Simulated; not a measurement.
Si11N12: short dynamics, then relaxation

A packing of 23 atoms, thrown in at random and pushed apart as soft spheres with like charges further apart (12 N, 11 Si) went through Langevin stages in a fixed cell of 12.22 Å³/atom, at one k point, without spin and with a Fermi–Dirac width of kT (0.05 eV at least). All numbers below come from DFT PBE, scalar-relativistic, plane waves, PAW.

| thermostat (K) | duration (fs) | friction (1/fs) | cutoff (eV) | mean T (K) | mean P (GPa) | mean square displacement (Å²) |
| --- | --- | --- | --- | --- | --- | --- |
| 4000 | 48 | 0.030 | 320 | 4750 | 8.9 | 0.72 |
| 4000 | 500 | 0.030 | 420 | 4346 | 8.4 | 3.33 |
| 2880 | 430 | 0.030 | 420 | 3018 | 5.4 | 1.27 |
| 1600 | 470 | 0.030 | 420 | 1492 | 2.3 | 0.45 |
| 300 | 500 | 0.030 | 420 | 290 | -0.9 | 0.10 |

Means run over the second half of a stage; pressure includes the kinetic part; displacements count from the stage's start, the atoms' common shift taken off.

Cell and atoms were then relaxed on coarser meshes and computed once more: Plane waves to 420 eV, a k mesh through Γ of 4×4×4 on the computed 23-atom cell and Gaussian smearing (0.02 eV); no spin polarisation.

**Question.** What structure is left?

**Answer.** One draw of many: 12.08 Å³/atom with a gap on the mesh of 1.47 eV, 0.30 eV/atom below the elements' standard states (static lattices, no corrections for gases) (a random packing after short dynamics, relaxed).

Counting as bonded all pairs within 1.2 times the summed covalent radii:

```json
{"atom → neighbour": "N → N", "mean count": "0.33", "mean length (Å)": "1.50", "spread (Å)": "0.02"}
{"atom → neighbour": "N → Si", "mean count": "2.67", "mean length (Å)": "1.78", "spread (Å)": "0.05"}
{"atom → neighbour": "Si → N", "mean count": "2.91", "mean length (Å)": "1.78", "spread (Å)": "0.05"}
{"atom → neighbour": "Si → Si", "mean count": "1.46", "mean length (Å)": "2.45", "spread (Å)": "0.15"}
```

Angles between all pairs of such bonds at an atom (mean ± spread): 115 ± 12° at N, 106 ± 24° at Si.

```yaml
crystal:
  lattice:
    - [6.27327, -0.30090, 0.08490]
    - [-0.32060, 6.81844, 0.29024]
    - [0.07340, 0.29078, 6.52372]
  atoms:
    - { symbol: Si, position: [0.72460, 0.58842, 0.39143] }
    - { symbol: Si, position: [0.98951, 0.04393, 0.61044] }
    - { symbol: Si, position: [0.55331, 0.15149, 0.23285] }
    - { symbol: Si, position: [0.64191, 0.47474, 0.97386] }
    - { symbol: Si, position: [0.47022, 0.07031, 0.63221] }
    - { symbol: Si, position: [0.14889, 0.73390, 0.97375] }
    - { symbol: Si, position: [0.72824, 0.87553, 0.98950] }
    - { symbol: Si, position: [0.51466, 0.65342, 0.70017] }
    - { symbol: Si, position: [0.21938, 0.32359, 0.88550] }
    - { symbol: Si, position: [0.13781, 0.88678, 0.32364] }
    - { symbol: Si, position: [0.92285, 0.31901, 0.08894] }
    - { symbol: N, position: [0.43574, 0.28277, 0.03953] }
    - { symbol: N, position: [0.25089, 0.57482, 0.79595] }
    - { symbol: N, position: [0.70128, 0.31941, 0.39323] }
    - { symbol: N, position: [0.40352, 0.97612, 0.39546] }
    - { symbol: N, position: [0.23490, 0.18277, 0.67799] }
    - { symbol: N, position: [0.94941, 0.86071, 0.82651] }
    - { symbol: N, position: [0.51751, 0.88427, 0.81388] }
    - { symbol: N, position: [0.06644, 0.54370, 0.18287] }
    - { symbol: N, position: [0.63846, 0.66282, 0.14708] }
    - { symbol: N, position: [0.01011, 0.63917, 0.36876] }
    - { symbol: N, position: [0.78366, 0.06956, 0.13496] }
    - { symbol: N, position: [0.73733, 0.18649, 0.58418] }
```

Cost: 6 runs of about 36 core-minutes in all (earlier runs that led there not counted), on Arm Neoverse V2 (shared hosts).